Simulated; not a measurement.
**Zone-centre phonons of TeO: input and output**

Theory: DFT PBEsol, scalar-relativistic, plane waves, PAW.

Launched with:
```bash
dft run input.yaml --threads 1 --pin off --max-ram 3072MiB --backend cpu --events-out ev --progress --plain --runs-dir out
```

Input (bare energies are in eV):
```yaml
crystal:
  lattice:
    - [1.6261333237, 0.9388485121, 3.9022512478]
    - [-1.6261333237, 0.9388485121, 3.9022512478]
    - [0.0, -1.8776970243, 3.9022512477]
  atoms:
    - { symbol: Te, position: [0.0808420106, 0.0808420106, 0.0808420106] }
    - { symbol: O, position: [0.9191579894, 0.9191579894, 0.9191579894] }
basis:
  ecutwfc: 420
kpoints:
  mp_grid: { grid: [18, 18, 18] }
hamiltonian:
  xc: pbesol
scf:
  occupations: { method: fermi_dirac, width: 0.15 }
output:
  eigenvalues: true
phonons:
  method: dfpt
  eigenvectors: true
```

Results section of the output:
```
--- Phonons (Γ-DFPT): 4 representative perturbations + reference, on 1550 of 5832 k-points (Σ response iterations 32) ---
  k mesh reduced under 2 symmetry operations, with k and −k counted as one. Each operation leaves every solved perturbation unchanged. A smaller set is not used because it would not reduce the number of displacements ...
  ASR residual: 1.748e-4 → 0.000e0 eV/Å²; symmetrization residual: 1.588e-5 eV/Å²
  ASR residual per site (eV/Å²): 1.75e-4 1.51e-4
  Γ frequencies (cm⁻¹): 0.00 0.00 0.00 168.26 168.26 568.88
  non-analytic LO–TO correction: not included (Born effective charges unavailable; polar crystals: no LO–TO splitting at Γ)
```

Time: 7.2 min on 1 thread of Intel(R) Xeon(R) 6975P-C (Granite Rapids) (shared host), peak memory 2.2 GiB.

The cell was built by swapping an element in a database structure (itself possibly hypothetical) and relaxing; it need not be the stable form of this composition. In a metal, frequencies and elastic constants depend on the k mesh and the smearing, soft modes and shear constants most. Spin–orbit coupling is left out, which matters for heavy elements. A semilocal functional can close a gap that the real compound has.